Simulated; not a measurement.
Relaxed sheet of ZrIBr (a trial structure of the 1H type), cell area A = 11.553 Å²:

```
Zr Br I
1.0
     3.65247    0.00000    0.00000
    -1.82624    3.16313    0.00000
     0.00000    0.00000   32.00000
Zr Br I
1 1 1
Direct
  0.00000 0.00000 0.50204
  0.33333 0.66667 0.55800
  0.33333 0.66667 0.43996
```

These are results of an electronic-structure code, DFT PBE+D3(BJ), scalar-relativistic, plane waves, PAW, not measurements. Cutoff 420 eV; k points 9×9×1 on the computed 3-atom cell (Γ-centred); Gaussian smearing, width 0.02 eV; no spin polarisation. No periodic images along c.

Under biaxial strain, atoms relaxed, stress positive in compression; ΔE is the free energy at this smearing, of which the stress is the derivative:

| strain (%) | σxx (N/m) | σyy (N/m) | ΔE (meV/cell) | thickness (Å) |
| --- | --- | --- | --- | --- |
| -2 | 1.827 | 1.827 | 25.15 | 3.838 |
| +2 | -1.519 | -1.519 | 22.75 | 3.720 |

(1) Which in-plane elastic constants follow from the stresses?

(2) Do the energies agree?

(3) The unstrained thickness between the outer atoms is 3.777 Å. How does it respond?

Answers

(1) With εxx = εyy = ε the tension along x is (C11 + C12)ε. The central difference gives C11 + C12 = (1.827 − (-1.519))/0.04 = 83.7 N/m and C22 + C12 = 83.7 N/m. The layer modulus for a change of area, (C11 + C22 + 2C12)/4, is 41.8 N/m.

(2) The second difference [ΔE(−ε) + ΔE(+ε)]/(A·ε²) = (25.15 + 22.75) meV/(11.553 Å² × 0.0004) × 16.02 N/m per eV/Å² = 166.1 N/m should equal C11 + C22 + 2C12 = 167.3 N/m; they differ by 0.7 %, so the two routes agree. The stress in compression and in tension differ in size because of the third-order constants.

(3) d ln t/dε = (3.720 − 3.838)/(3.777 × 0.04) = -0.78: the sheet thins as it is stretched, as its bonds turn towards the plane.

Wall time of the runs with 3 atoms in the input, where recorded: PBE+D3(BJ) cell relaxation, 43 s; PBE+D3(BJ) relaxation (5 runs), 41 to 61 s each. They ran on one thread (processor not recorded). This isn't a like-for-like benchmark. The program was a development build.
